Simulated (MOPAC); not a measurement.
# How the settings of MOPAC move a run on RbH

Simulated with MOPAC 23.2.5. This is a test of settings. The cell was built from a prototype and was relaxed with r2SCAN in plane waves (unnamed code). Not every such cell is a known phase. All runs are without spin polarisation.

Space group Pm-3m (No. 221), cubic; conventional cell a = 3.568 Å, 22.72 Å³ an atom. Around Rb lie 8 H at 3.09 Å; around H lie 8 Rb at 3.09 Å.

The base run uses PM7 on a cluster of 54 atoms.

```
PM7 1SCF GRADIENTS AUX(PRECISION=6) THREADS=1
crystal as a cluster of 3x3x3 conventional cells

Rb 0.000000 1 0.000000 1 0.000000 1
H 1.784208 1 1.784208 1 1.784208 1
Rb 0.000000 1 0.000000 1 3.568416 1
H 1.784208 1 1.784208 1 5.352623 1
Rb 0.000000 1 0.000000 1 7.136831 1
H 1.784208 1 1.784208 1 8.921039 1
Rb 0.000000 1 3.568416 1 0.000000 1
H 1.784208 1 5.352623 1 1.784208 1
Rb 0.000000 1 3.568416 1 3.568416 1
H 1.784208 1 5.352623 1 5.352623 1
Rb 0.000000 1 3.568416 1 7.136831 1
H 1.784208 1 5.352623 1 8.921039 1
Rb 0.000000 1 7.136831 1 0.000000 1
H 1.784208 1 8.921039 1 1.784208 1
Rb 0.000000 1 7.136831 1 3.568416 1
H 1.784208 1 8.921039 1 5.352623 1
Rb 0.000000 1 7.136831 1 7.136831 1
H 1.784208 1 8.921039 1 8.921039 1
Rb 3.568416 1 0.000000 1 0.000000 1
H 5.352623 1 1.784208 1 1.784208 1
Rb 3.568416 1 0.000000 1 3.568416 1
H 5.352623 1 1.784208 1 5.352623 1
Rb 3.568416 1 0.000000 1 7.136831 1
[... 17 lines left out ...]
Rb 7.136831 1 0.000000 1 7.136831 1
H 8.921039 1 1.784208 1 8.921039 1
Rb 7.136831 1 3.568416 1 0.000000 1
H 8.921039 1 5.352623 1 1.784208 1
Rb 7.136831 1 3.568416 1 3.568416 1
H 8.921039 1 5.352623 1 5.352623 1
Rb 7.136831 1 3.568416 1 7.136831 1
H 8.921039 1 5.352623 1 8.921039 1
Rb 7.136831 1 7.136831 1 0.000000 1
H 8.921039 1 8.921039 1 1.784208 1
Rb 7.136831 1 7.136831 1 3.568416 1
H 8.921039 1 8.921039 1 5.352623 1
Rb 7.136831 1 7.136831 1 7.136831 1
H 8.921039 1 8.921039 1 8.921039 1
Tv 10.705247 1 0.000000 1 0.000000 1
Tv 0.000000 1 10.705247 1 0.000000 1
Tv 0.000000 1 0.000000 1 10.705247 1
```

Command: `mopac run.mop`. It took 0.79 s on 1 thread of Arm Neoverse V1, with other jobs on the host, peak memory 0.016 GiB.

It converged with a gap of 7.71 eV. MOPAC's gap is a Hartree-Fock orbital gap, usually far wider than a measured one, and its energy is the heat of formation.

Each further run moved one setting: method (Hamiltonian); CUTOFP (reach of the lattice sums in Å); SCFCRT (SCF criterion); cluster (size of the cluster in conventional cells). Changes are from the base run, which isn't itself converged in every setting; energies of another Hamiltonian, functional, basis or charge aren't compared.

```tsv
setting	how it ended	gap change (eV)	energy change (meV/atom)	time (s)
method = PM6-D3H4	converged	-0.54	–	0.96
method = PM6-ORG	refused	–	–	0.04
method = RM1	refused	–	–	0.04
CUTOFP = 10	converged	0.00	0.5	0.24
SCFCRT = 1e-2 (poor on purpose)	converged	0.00	0.0	0.78
cluster = 1x1x1 (poor on purpose)	refused	–	–	0.04
cluster = 4x4x4	converged	-0.57	-20.2	2.3
```

With method = PM6-ORG nothing was computed: the Hamiltonian has no parameters for an element here. With method = RM1 nothing was computed: the Hamiltonian has no parameters for an element here. CUTOFP = 10 changes nothing that matters here. SCFCRT = 1e-2 changes nothing that matters here. With cluster = 1x1x1 nothing was computed: the program stopped at its input check.

The end of the log, shortened, for method = PM6-ORG:

```
    T2 =     0.0000000     10.7052470      0.0000000
    T3 =     0.0000000      0.0000000     10.7052470
          CARTESIAN COORDINATES
    NO.       ATOM           X           Y           Z
          DATA ARE NOT AVAILABLE FOR ELEMENT NO. 37
          Parameters for some elements are missing
           Empirical Formula: H27 Rb27  =    54 atoms
 *     Error and normal termination messages reported in this calculation     *
 * Parameters for some elements are missing                                   *
 * JOB ENDED NORMALLY                                                         *
 TOTAL JOB TIME:             0.01 SECONDS
 == MOPAC DONE ==
```
